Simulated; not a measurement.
Calculated with an electronic-structure code: MnCO3, settings compared

input.yaml:

```yaml
crystal:
  lattice:
    - [4.79444209, 0.0, 0.0]
    - [-2.39722054, 4.15211165, 0.0]
    - [0.0, -2.7680704, 5.12958404]
  atoms:
    - { symbol: Mn, position: [0.0, 0.0, 0.0] }
    - { symbol: Mn, position: [0.5, 0.0, 0.5] }
    - { symbol: C, position: [0.25, 0.5, 0.75] }
    - { symbol: C, position: [0.75, 0.5, 0.25] }
    - { symbol: O, position: [0.5266, 0.5, 0.75] }
    - { symbol: O, position: [0.25, 0.7766, 0.75] }
    - { symbol: O, position: [0.9734, 0.2234, 0.75] }
    - { symbol: O, position: [0.4734, 0.5, 0.25] }
    - { symbol: O, position: [0.75, 0.2234, 0.25] }
    - { symbol: O, position: [0.0266, 0.7766, 0.25] }
  symmetry: { tolerance: 0.0003 }
kpoints:
  mp_grid: { grid: [5, 5, 5], shift: [0, 0, 0] }
magnetization:
  spin_polarized: false
scf:
  occupations: { method: tetrahedron }
hamiltonian:
  pseudopotentials: { kind: paw }
  xc: pbesol
basis:
  ecutwfc: 420
output:
  forces: true
  stress: true
  eigenvalues: true
```

Run with:

```bash
dft run input.yaml --threads 1 --pin off --max-ram 2560MiB --backend cpu --events-out ev --progress --plain --runs-dir out
```

Origin of the cell: a known structure type with other elements, at an estimated volume, so it need not be a known compound.

Output of this run (shortened):

```
Warning: output.forces, output.stress, relax.cell or npt_langevin: where a Kohn–Sham band that disperses or a degenerate level is filled in part under the method tetrahedron, the forces or th […]
Warning: crystal.lattice misses the space group found at crystal.symmetry.tolerance 3.0e-4 in a digit that the deck types, which is why this is a warning: making the lattice exact moves one o […]
Pseudopotentials: kind: paw
Pseudopotential: Mn, paw, valence charge 15, recommended cutoff 420 eV (normal), Mn.paw
Pseudopotential: C, paw, valence charge 4, recommended cutoff 420 eV (normal), C.paw
Pseudopotential: O, paw, valence charge 6, recommended cutoff 420 eV (normal), O.paw
Functional definition: PBEsol
  exchange = pbesol_x
  correlation = pbesol_c
Crystal: 10 atoms, lattice volume = 102.115 Å³
Basis set: ecut = 420 eV, 1967 PW (Γ), exchange–correlation on 72×72×80 points (8 copies of the dense FFT grid, shifted against one another)
Bands: 47, of which v1, the nominal top of the filled ones, is band 37 counted from 1 (36 counted from 0)
Symmetry: 12 space group operations
Space group: R-3c (ITA 167), of the structure as read, at distance tolerance 1.4e-3 Å
[… 10 lines left out …]
Initial density: superposition of atomic densities (neutral atoms: chi_scale 0, normalization atom), corrected by the library's trained network
Functional: x = pbesol(κ = 0.804, μ = 0.123457), c = pbesol(β = 0.046)
SCF iter   1: F=—  HF=-11589.893995 eV  Δρ=1.76e-2  dr2=2.07e-1  defer=14
SCF iter   2: F=—  HF=-11589.843189 eV  Δρ=7.43e-3  dr2=2.29e-2  defer=45
SCF iter   3: F=—  HF=-11589.842781 eV  Δρ=8.34e-3  dr2=2.41e-2  defer=45
SCF iter   4: F=—  HF=-11589.839449 eV  Δρ=3.05e-3  dr2=3.62e-3  defer=45
SCF iter   5: F=—  HF=-11589.839195 eV  Δρ=1.02e-3  dr2=7.28e-4  defer=45
SCF iter   6: F=—  HF=-11589.839182 eV  Δρ=3.91e-4  dr2=9.78e-5  defer=45
SCF iter   7: F=—  HF=-11589.839261 eV  Δρ=1.28e-4  dr2=1.34e-5  defer=45
SCF iter   8: F=—  HF=-11589.839263 eV  Δρ=3.29e-5  dr2=1.21e-6  defer=45
SCF iter   9: F=—  HF=-11589.839263 eV  Δρ=2.17e-5  dr2=5.46e-7  defer=45
SCF iter  10: F=-11589.839264 eV  HF=-11589.839264 eV  Δρ=5.32e-6  dr2=1.59e-8
SCF 1 converged in 10 iterations: F = -11589.839264 eV  dr2 = 1.59e-8
SCF converged after 10 iterations
Stability not checked: this state was not tested for a lower state beside it, because cold or Methfessel-Paxton smearing, or corrected tetrahedra, fill the levels in a way that the test cannot read (fill_not_monotonic; […]
Free energy (F): -11589.839264 eV
Harris-Foulkes:  -11589.839264 eV  (|F-HF|=4.21e-9)
Internal energy: -11589.835580 eV  (E = F + TS)
E sigma→0 (E₀):  -11589.839264 eV
Entropy (-TS):   -0.003684 eV (-0.368 meV/atom)
Fermi energy:    8.579280 eV
--- Per-component energies (eV) ---
  E_band       = -759.775729
  E_kinetic    = 1817.035832
  E_local      = -6945.275433  (includes V_loc(G=0)·N_el)
  E_nonlocal   = 839.359979
  E_hartree    = 2654.976509
  E_xc         = -742.567780
  E_vxc        = -949.012923  (∫ρ·V_xc dr)
  E_paw        = -3650.206881  (= ΣΔE_a)
  E_vpaw       = -831.844423  (= ΣTr[D̂ρ^β])
  E_aug_tail   = 0.014704  (compensation charges beyond the density's cutoff)
  E_ewald      = -5563.765739
  E_core_change = 0.593229  (= ΣΔE_core)
  E_smearing   = -0.003684  (= −TS)
  Σ components = -11589.839264   (vs F -11589.839264, Δ=0.00e0)
--- Forces (eV/Å), atoms counted from 1 ---
  atom   1  Mn    -0.000000    -0.000000     0.000000
[… 4 lines left out …]
  atom   6  O      0.332413    -0.575756     0.000000
  atom   7  O      0.332413     0.575756    -0.000000
  atom   8  O      0.664826    -0.000000    -0.000000
  atom   9  O     -0.332413     0.575756    -0.000000
  atom  10  O     -0.332413    -0.575756     0.000000
  max |Σ_I F_I| component: 1.11e-16 eV/Å
--- Stress (GPa, compression-positive) ---
      -29.080754       0.000000       0.000000
        0.000000     -29.080754       0.000003
        0.000000       0.000003     -20.434423
  P = ⅓ Tr σ = -26.1986 GPa (-261.986 kbar)
```

The same input was run again with these changes:

1. `scf.mixing.preconditioner` default → kerker; `kpoints.mp_grid.shift` [0, 0, 0] → [0.5, 0.5, 0.5]; `hamiltonian.xc` pbesol → r2scan
2. `scf.convergence.dr2_threshold` default → 1.0e-11; `kpoints.mp_grid.grid` [5, 5, 5] → [6, 6, 6]; `scf.occupations.method` tetrahedron → methfessel_paxton; `scf.occupations.width` default → 0.025
3. `scf.n_extra_bands` default → 1; `scf.algorithm` default → direct_min
4. `scf.occupations.method` tetrahedron → methfessel_paxton; `scf.occupations.width` default → 0.005

```tsv
run	end	SCF iterations	P (GPa)	max force component (eV/Å)	moment (μB)	ΔE(σ→0) (meV/atom)
base	converged	10	-26.20	0.665	–	0
1	converged	12	-24.71	1.223	–	–
2	converged	12	-26.20	0.661	–	0.08
3	input refused	0	–	–	–	–
4	converged	9	-26.21	0.662	–	-0.15
```

Energies are compared only where functional, datasets, charge and starting cell are the same.

Caveats of the base run: forces and stress under tetrahedra may miss the slope of the energy; no spin polarisation, so a magnetic state may lie lower; the given cell is far from equilibrium, with atoms too close or a volume far off; the k mesh is coarse if the cell is a metal.

Run 1: the cutoff lies below the datasets' advice; the k mesh keeps only part of the crystal's symmetry.

Time of the base run: 3.2 s on 1 thread of Intel(R) Xeon(R) 6975P-C (Granite Rapids) (shared host), peak memory 0.43 GiB, from the program's own first density.
